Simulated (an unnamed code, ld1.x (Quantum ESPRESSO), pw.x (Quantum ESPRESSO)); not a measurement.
# From atom to crystal: ultrasoft potential for lithium (Li)

Li, ultrasoft, made with ld1.x (Quantum ESPRESSO) 7.5 (PBE, scalar-relativistic). Core none, reference 1s2 2s1 2p0. Waves: 1s (bound): rcut 1.15, rcutus 1.30 bohr; 2s (bound): rcut 1.15, rcutus 1.30 bohr; 2p (bound, empty): rcut 3.60, rcutus 4.70 bohr; 2p channel at 0.7 Ry: rcut 3.60, rcutus 4.70 bohr; 3d channel at -0.1 Ry: rcut 3.80, rcutus 4.25 bohr; 3d channel at 0.2 Ry: rcut 3.80, rcutus 4.25 bohr. Local part: all-electron potential smoothed inside 2.20 bohr (lloc = -1). Core correction: none. Augmentation charge: PSQ, radius 1.10 bohr.

Atomic tests: cutoffs needed: 45 Ry and 60 Ry (the cutoffs (Ry, on a coarse ladder) from which the occupation-weighted sum of valence levels, in a spherical-Bessel basis at the reference potential, stays within 10 and 1 mRy of its value at 400 Ry); ghost test: no extra level below or beside the all-electron valence levels (s, p, d, f tested) (spherical-Bessel basis up to 400 Ry, 20 bohr box); configuration tests: test run stopped at test 4 of 4 (negative rho), 2 before it not solved.

Crystal test: fcc Li in pw.x 7.5, no spin, 13³ k-points, Fermi–Dirac smearing 0.01 Ry, cutoffs 75/600 Ry. The reference is all-electron LAPW (unnamed code) with the same functional, mesh and smearing; V0 and B0 come from Birch–Murnaghan fits to the pressures at five volumes. Errors are pseudo minus all-electron; Δ is the rms difference of the E(V) curves that follow from these fits, minima aligned, over ±6 % about the mean V0. Mesh and smearing are coarse, so the numbers serve the comparison and aren't converged zero-temperature values; the lattice is a test structure that the element need not adopt.

```tsv
V (Å³/atom)	P all-electron (GPa)	P pseudo (GPa)
19.331	0.71	0.50
19.839	0.31	0.27
20.348	-0.05	0.03
20.857	-0.37	-0.21
21.365	-0.66	-0.44
```

All-electron: a0 = 4.329 Å (V0 = 20.28 Å³/atom), B0 = 13.7 GPa.

Pseudopotential: mean pressure error (GPa): +0.04; a0 (Å): 4.338; a0 error (%): +0.20; B0 error (%): -30.3; Δ (meV/atom): 0.5. The largest radius (4.70 bohr) exceeds half the bond length (2.90 bohr), so the spheres overlap, which is one possible source of error among others. This is a poor potential for the solid. Atomic configuration tests: test run stopped at test 4 of 4 (negative rho), 2 before it not solved.

Problem. At the middle volume, how do free energy and pressure move when the wave cutoff is lowered (ecutrho held at 600 Ry)?

Solution.

| cutoff (Ry) | shift of F (meV/atom) | shift of P (GPa) |
| --- | --- | --- |
| 34 | +263.4 | -2.76 |
| 45 | +73.9 | -2.20 |
| 60 | +3.4 | -0.29 |

The run at the middle volume (84 k-points, 7 iterations) took about 12 s on one core of a shared host (Intel(R) Xeon(R) Platinum 8488C, 192 threads, 744 GiB, load 58).
